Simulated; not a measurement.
## Calculated with an electronic-structure code: TlS, settings compared

Input:

```yaml
crystal:
  lattice:
    - [4.255712, 0.0, 0.0]
    - [-2.127856, 3.685559, 0.0]
    - [0.0, 0.0, 9.759493]
  atoms:
    - { symbol: Tl, position: [0.3333, 0.0, 0.3333] }
    - { symbol: Tl, position: [0.0, 0.3333, 0.66663] }
    - { symbol: Tl, position: [0.6667, 0.6667, 0.99997] }
    - { symbol: S, position: [0.21, 0.0, 0.8333] }
    - { symbol: S, position: [0.0, 0.21, 0.16663] }
    - { symbol: S, position: [0.79, 0.79, 0.49997] }
  symmetry: { tolerance: 0.0003 }
kpoints:
  mp_grid: { grid: [5, 5, 2], shift: [0, 0, 0] }
magnetization:
  spin_polarized: false
scf:
  occupations: { method: cold, width: 0.0251 }
hamiltonian:
  pseudopotentials: { kind: paw }
  xc: pbesol
basis:
  ecutwfc: 420
output:
  forces: true
  stress: true
  eigenvalues: true
  write_density: true
  write_potential: true
  elf: true
  volumetric_format: npy
```

Launch command:

```bash
dft run input.yaml --threads 1 --pin off --max-ram 2560MiB --backend cpu --events-out ev --progress --plain --runs-dir out
```

Origin of the cell: a known structure type with other elements, at an estimated volume, so it need not be a known compound.

Output of this run (shortened):

```
Warning: the atoms were moved onto the symmetric positions of the space group found under crystal.symmetry.tolerance 3.0e-4 (fractional; no operation is sought that the atoms, as they stand i […]
Pseudopotentials: kind: paw
Pseudopotential: Tl, paw, valence charge 13, recommended cutoff 420 eV (normal), Tl.paw
Pseudopotential: S, paw, valence charge 6, recommended cutoff 420 eV (normal), S.paw
Functional definition: PBEsol
  exchange = pbesol_x
  correlation = pbesol_c
Crystal: 6 atoms, lattice volume = 153.075 Å³
Basis set: ecut = 420 eV, 2967 PW (Γ), exchange–correlation on 60×60×144 points (8 copies of the dense FFT grid, shifted against one another)
Bands: 35, of which v1, the nominal top of the filled ones, is band 29 counted from 1 (28 counted from 0)
Symmetry: 6 space group operations
Space group: P3121 (ITA 152), of the structure as read, at distance tolerance 1.6e-3 Å
k-points: 10 of 50 (time reversal used)
[… 5 lines left out …]
Initial density: superposition of atomic densities (neutral atoms: chi_scale 0, normalization atom), corrected by the library's trained network
Functional: x = pbesol(κ = 0.804, μ = 0.123457), c = pbesol(β = 0.046)
SCF iter   1: F=—  HF=-36541.829609 eV  Δρ=5.61e-3  dr2=7.29e-2
SCF iter   2: F=—  HF=-36541.814265 eV  S|Δr|=    0.00e0  Δρ=2.68e-3  dr2=1.77e-2  defer=12
SCF iter   3: F=—  HF=-36541.809494 eV  S|Δr|=    0.00e0  Δρ=3.61e-4  dr2=1.65e-4  defer=19
SCF iter   4: F=—  HF=-36541.809537 eV  S|Δr|=    0.00e0  Δρ=9.03e-5  dr2=1.95e-5  defer=19
SCF iter   5: F=—  HF=-36541.809566 eV  S|Δr|=    0.00e0  Δρ=2.24e-5  dr2=9.43e-7  defer=19
SCF iter   6: F=-36541.809567 eV  HF=-36541.809567 eV  S|Δr|=    0.00e0  Δρ=5.20e-6  dr2=4.54e-8
SCF 1 converged in 6 iterations: F = -36541.809567 eV  dr2 = 4.54e-8
SCF converged after 6 iterations
Stability not checked: this state was not tested for a lower state beside it, because cold or Methfessel-Paxton smearing, or corrected tetrahedra, fill the levels in a way that the test cannot read (fill_not_monotonic; […]
Free energy (F): -36541.809567 eV
Harris-Foulkes:  -36541.809567 eV  (|F-HF|=4.81e-8)
Internal energy: -36541.807551 eV  (E = F + TS)
E sigma→0 (E₀):  -36541.808895 eV
Entropy (-TS):   -0.002015 eV (-0.336 meV/atom)
Fermi energy:    7.601068 eV
--- Per-component energies (eV) ---
  E_band       = -43.902423
  E_kinetic    = 1321.904612
  E_local      = -3316.465192  (includes V_loc(G=0)·N_el)
  E_nonlocal   = 1046.643851
  E_hartree    = 1216.370972
  E_xc         = -970.366656
  E_vxc        = -683.328924  (∫ρ·V_xc dr)
  E_paw        = -31811.197033  (= ΣΔE_a)
  E_vpaw       = -845.401686  (= ΣTr[D̂ρ^β])
  E_aug_tail   = 0.000106  (compensation charges beyond the density's cutoff)
  E_ewald      = -4028.998854
  E_core_change = 0.300643  (= ΣΔE_core)
  E_smearing   = -0.002015  (= −TS)
  Σ components = -36541.809567   (vs F -36541.809567, Δ=0.00e0)
--- Forces (eV/Å), atoms counted from 1 ---
  atom   1  Tl     1.084994    -0.000000     0.000000
  atom   2  Tl    -0.542497     0.939632     0.000000
  atom   3  Tl    -0.542497    -0.939632     0.000000
  atom   4  S      1.288562    -0.000000     0.000000
  atom   5  S     -0.644281     1.115928     0.000000
  atom   6  S     -0.644281    -1.115928    -0.000000
  max |Σ_I F_I| component: 2.34e-16 eV/Å
--- Stress (GPa, compression-positive) ---
       -0.714205       0.000000       0.000000
        0.000000      -0.714205      -0.000000
        0.000000      -0.000000       4.650954
  P = ⅓ Tr σ = 1.0742 GPa (10.742 kbar)
```

The same input was run again with these changes:

1. `kpoints.mp_grid.shift` [0, 0, 0] → [0.5, 0.5, 0.5]; `scf.initial_density.chi_scale` default → 0.1; `accuracy` default → high
2. `basis.ecutrho_ratio` default → 9; `scf.initial_density.chi_scale` default → 0.1
3. `hamiltonian.dispersion` default → d4; `scf.occupations.width` 0.0251 → default; `scf.occupations.method` cold → tetrahedron
4. `scf.mixing` default → { algorithm: anderson, beta: 0.005, ndim: 1 }; `scf.max_iter` default → 100

```tsv
run	end	SCF iterations	P (GPa)	max force component (eV/Å)	gap on mesh (eV)	moment (μB)	ΔE(σ→0) (meV/atom)
base	converged	6	1.07	1.289	–	–	0
1	converged	11	0.86	1.393	–	–	-4.54
2	converged	7	1.07	1.289	–	–	0.00
3	converged	7	-0.21	1.317	–	–	–
4	SCF not converged	100	–	–	–	–	–
```

Energies are compared only where functional, datasets, charge and starting cell are the same.

Caveats of the base run: no moments, though an odd count or open d shells may carry them; no spin-orbit coupling, though heavy elements are present; the k mesh is coarse if the cell is a metal.

Run 1: the k mesh keeps only part of the crystal's symmetry.
Run 3: forces and stress under tetrahedra may miss the slope of the energy.

Time of the base run: 5.8 s of wall time on 1 CPU thread(s) of a shared host, from the program's own first density.
